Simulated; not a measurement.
## Two states of CrBrO

```
Cr O Br
1.0
     3.73738   -0.06056    0.01749
    -0.05067    3.21310   -0.03370
     0.03784   -0.08716    8.44326
Cr O Br
2 2 2
Direct
  0.23243 0.23496 0.10572
  0.74697 0.73852 0.89597
  0.24186 0.76601 0.96724
  0.74455 0.25035 0.04575
  0.25744 0.76174 0.31255
  0.74215 0.24659 0.68341
```

Method: r2SCAN, with U_eff = 1.95 eV on Cr d (all-electron-ortho-atomic projectors); PAW, plane waves to 500 eV, 5×6×2 Γ-centred mesh, methfessel-paxton occupations (width 0.1904 eV), atoms fixed.

State A: Cr1 up, Cr2 down (collinear spin). State B: Cr1 up, Cr2 up (collinear spin).

Task: Which state is lower, and how do they differ?

Result: State B is lower by 5.4 meV an atom at zero smearing.

```csv
state,free energy (meV/atom),largest moment in a small sphere (μB),net moment (μB/cell),gap on mesh (eV),pressure (GPa),largest force (eV/Å)
A,5.4,2.43,0.00,1.94,10.3,2.42
B,0.0,2.46,6.00,1.51,10.3,2.45
```

Origin: a strained cell with displaced atoms, so it need not be a known compound. Caveats: an odd or shifted mesh can miss the band edges, so this level's true gap may be smaller; atoms or cell far from equilibrium; wide smearing.

Cost: of two timed runs behind this (inputs of 6 atoms), the shorter took 2.2 min of wall time and the longer 2.5 min, on one thread (processor not recorded). The program was a development build.
